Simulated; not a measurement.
**CdBr2 (fluorite): gap against strain (uniaxial along [111], other directions held)**

CdBr2 in the fluorite structure, relaxed with r2SCAN, then strained (uniaxial along [111], other directions held; changes of length per length, axes as in the cell below) with the atoms relaxed again within the symmetry that is left. The symmetry is Fm-3m (No. 225, cubic); a = 6.941 Å in the conventional setting, 27.86 Å³ an atom. Cd has 8 Br at 3.01 Å; Br has 4 Cd at 3.01 Å. The cell comes from a prototype generator: it can be a known phase or a hypothetical one. Spin polarisation is off.

```xyz
3
Lattice="0.0000 3.4704 3.4704 3.4704 0.0000 3.4704 3.4704 3.4704 0.0000" Properties=species:S:1:pos:R:3 pbc="T T T"
Cd    0.0000    0.0000    0.0000
Br    1.7352    1.7352    1.7352
Br    5.2056    5.2056    5.2056
```

Gaps are the least over each mesh (PBE 6×6×6, r2SCAN 6×6×6, HSE06 4×4×4 when unstrained) and the special points, which keep their unstrained names; stress is the change from the unstrained cell, compression positive.

```tsv
strain (%)	gap, PBE (eV)	gap, r2SCAN (eV)	gap, HSE06 (eV)	edges, HSE06	stress along the strain, r2SCAN (GPa)	energy rise, r2SCAN (meV/atom)
-4.03	0.449	1.081	1.575	X → Γ	+1.27	3.8
0.0	0.314	0.925	1.408	X → Γ	0.00	0.0
+0.98	0.292	0.899	1.381	X → Γ	-0.20	0.2
+1.0	0.292	0.899	1.381	X → Γ	-0.20	0.2
+2.95	0.266	0.863	1.345	X → Γ	-0.48	1.4
+4.06	0.259	0.850	1.333	X → Γ	-0.59	2.5
+5.97	0.261	0.842	1.327	X → Γ	-0.72	4.8
```

Between zero and the nearest strains the slope of the HSE06 gap against strain is -0.041 eV per percent for negative and -0.027 for positive strain.

Spin-orbit coupling is left out.

The meshes of the hybrids are coarse, so their gaps aren't converged to the digits shown.

Wall time of the runs with 3 atoms in the input: PBE single point (7 runs), 1 to 8 s each; r2SCAN single point (7 runs), 2.5 to 18 s each; HSE06 single point (7 runs), 18 s to 3.9 min each. They ran on 2 to 4 threads (processor not recorded). Each time covers all that its run computed. The program was a development build.
